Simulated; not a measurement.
Input

```yaml
crystal:
  lattice:
    - [0.0, 1.967957965, 1.967957965]
    - [1.967957965, 0.0, 1.967957965]
    - [1.967957965, 1.967957965, 0.0]
  atoms:
    - { symbol: Mo, position: [0.0, 0.0, 0.0] }
hamiltonian:
  xc: lda
  pseudopotentials:
    kind: paw_fr
    paw:
      Mo: "pseudopotentials/Mo.paw"
basis:
  ecutwfc: 420
  fft_grid_basis: typed
kpoints:
  mp_grid: { grid: [14, 14, 14], shift: [0, 0, 0] }
magnetization:
  noncollinear: true
  spin_orbit: true
scf:
  occupations: { method: fermi_dirac, width: 0.1 }
```

Terminal output

```
Warning: the record states the generating functional pbe (its physics header spells it `PBE`), which answers neither for hamiltonian.xc's functional nor for the lda family's — results may be inconsistent (PPs are generated against a specific XC)
Engine: dft, aarch64-unknown-linux-gnu
Pseudopotentials: kind: paw_fr
Pseudopotential: Mo, paw_fr, valence charge 14, recommended cutoff 420 eV (normal) 
Functional definition: SPW92
  exchange = slater_x
  correlation = pw_c
non-collinear run that drives no moment, with spin-orbit: no starting moment large enough to seed its density (crystal.atoms[].spin), no starting occupations that ask for one, no magnetisation constraint and no magnetic field, so the semilocal B_xc is pinned to zero
Crystal: 1 atoms, lattice volume = 15.243 Å³
Basis set: ecut = 420 eV, 307 PW (Γ)
Bands: 22, of which v1, the nominal top of the filled ones, is band 14 counted from 1 (13 counted from 0)
Symmetry: 48 space group operations + 48 with time reversal
Magnetic group: BNS 225.117 (UNI 1619), of the structure as read, at distance tolerance 2.5e-5 Å
k-points: 104 of 2744
Projection manifold: j_resolved (fully-relativistic pseudo-atomic orbitals)
Non-local potential: Mo, projectors of the file, l = 0: 3, l = 1: 4, l = 2: 4, l = 3: 2
PAW form: soft (Blöchl's): semilocal exchange-correlation on the pseudo side does not see the compensation charge
PAW frozen core: Mo, regenerated for the run's functional, and the local potential with it (the file was generated under x = pbe(κ = 0.804, μ = 0.2195149727645171), c = pbe(β = 0.06672455060314922))
PAW one-centre angular grid: Mo, 590 points (default); XC on 64 Gauss nodes
Initial density: superposition of atomic densities (chi_scale 0.1, normalization cell)
Initial wavefunctions: pseudopotential atomic-orbital guess
Functional: x = slater, c = lda
SCF iter   1: F=—  HF=-4844.195430 eV  |F-HF|=—  |Δ(HF+E_count)|=         —  Δρ=1.02e-1  dr2=1.54e0  dr2_m=0.00e0 (ungated)  ethr=3.10e-3  |M|=0.00e0 ∫|m|=0.00e0 μB  |m|>n=0.0e0 m-floor=0.0e0 τ_xc=0.0e0  β_m=0.30  ⟨swp⟩=7.0  Hψ=6153  notcnv=0  defer=18
SCF iter   2: F=—  HF=-4843.702807 eV  |F-HF|=—  |Δ(HF+E_count)|=   4.93e-1  Δρ=5.18e-2  dr2=3.26e-1  dr2_m=0.00e0 (ungated)  ethr=3.10e-3  |M|=0.00e0 ∫|m|=0.00e0 μB  |m|>n=0.0e0 m-floor=0.0e0 τ_xc=0.0e0  β_m=0.42  ⟨swp⟩=2.5  Hψ=2412  notcnv=0  defer=144
SCF iter   3: F=—  HF=-4843.584568 eV  |F-HF|=—  |Δ(HF+E_count)|=   1.18e-1  Δρ=1.37e-2  dr2=9.58e-3  dr2_m=0.00e0 (ungated)  ethr=2.33e-3  |M|=0.00e0 ∫|m|=0.00e0 μB  |m|>n=0.0e0 m-floor=0.0e0 τ_xc=0.0e0  β_m=0.64  ⟨swp⟩=2.3  Hψ=1823  notcnv=0  defer=144
SCF iter   4: F=—  HF=-4843.581300 eV  |F-HF|=—  |Δ(HF+E_count)|=   3.27e-3  Δρ=1.29e-3  dr2=2.61e-4  dr2_m=0.00e0 (ungated)  ethr=6.84e-5  |M|=0.00e0 ∫|m|=0.00e0 μB  |m|>n=0.0e0 m-floor=0.0e0 τ_xc=0.0e0  β_m=0.69  ⟨swp⟩=2.4  Hψ=1988  notcnv=0  defer=142
SCF iter   5: F=—  HF=-4843.581194 eV  |F-HF|=—  |Δ(HF+E_count)|=   1.05e-4  Δρ=7.22e-5  dr2=3.09e-7  dr2_m=0.00e0 (ungated)  ethr=1.87e-6  |M|=0.00e0 ∫|m|=0.00e0 μB  |m|>n=0.0e0 m-floor=0.0e0 τ_xc=0.0e0  β_m=0.83  ⟨swp⟩=2.8  Hψ=1885  notcnv=0  defer=142
SCF iter   6: F=—  HF=-4843.581194 eV  |F-HF|=—  |Δ(HF+E_count)|=   8.00e-8  Δρ=1.14e-5  dr2=1.39e-8  dr2_m=0.00e0 (ungated)  ethr=7.14e-10  |M|=0.00e0 ∫|m|=0.00e0 μB  |m|>n=0.0e0 m-floor=0.0e0 τ_xc=0.0e0  β_m=0.83  ⟨swp⟩=2.2  Hψ=2329  notcnv=0
SCF iter   7: F=-4843.581194 eV  HF=-4843.581194 eV  |F-HF|=1.00e-11  |Δ(HF+E_count)|=   4.69e-9  Δρ=1.09e-6  dr2=4.26e-11  dr2_m=0.00e0 (ungated)  ethr=9.96e-11  |M|=0.00e0 ∫|m|=0.00e0 μB  |m|>n=0.0e0 m-floor=0.0e0 τ_xc=0.0e0  ⟨swp⟩=1.0  Hψ=3375  notcnv=0
SCF 1 converged in 7 iterations: F = -4843.581194 eV  dr2 = 4.26e-11
SCF converged after 7 iterations
Magnetization: |M| = 0.0000 μB,  M = (+0.0000, +0.0000, +0.0000) μB
Absolute magnetization: 0.0000 μB (∫|m|)
  site 0: m = (+0.0000, +0.0000, +0.0000) μB, |m| = 0.0000 μB  (R = 1.15 Å)
Free energy (F): -4843.581194 eV
Harris-Foulkes:  -4843.581194 eV  (|F-HF|=1.00e-11)
Internal energy: -4843.543216 eV  (E = F + TS)
E sigma→0 (E₀):  -4843.562205 eV
Entropy (-TS):   -0.037978 eV (-37.978 meV/atom)
Fermi energy:    21.037783 eV
--- Per-component energies (eV) ---
  E_band       = -48.012270
  E_kinetic    = 443.169029
  E_local      = -773.858883  (includes V_loc(G=0)·N_el)
  E_nonlocal   = 148.255805
  E_hartree    = 255.723458
  E_xc         = -182.829115
  E_vxc        = -229.201789  (∫ρ·V_xc dr)
  E_paw        = -3090.642857  (= ΣΔE_a)
  E_vpaw       = -147.823439  (= ΣTr[D̂ρ^β])
  E_aug_tail   = 0.000027  (compensation charges beyond the density's cutoff)
  E_ewald      = -1643.835433
  E_core_change = 0.474754  (= ΣΔE_core)
  E_smearing   = -0.037978  (= −TS)
  E_closure    = 0.000000  (closes the sum)
  Σ components = -4843.581194   (vs F -4843.581194, Δ=0.00e0)
```

The run behind this needed 2.4 s of wall time on 2 threads of Arm Neoverse V1. The host was shared with other jobs. The program was a development build.
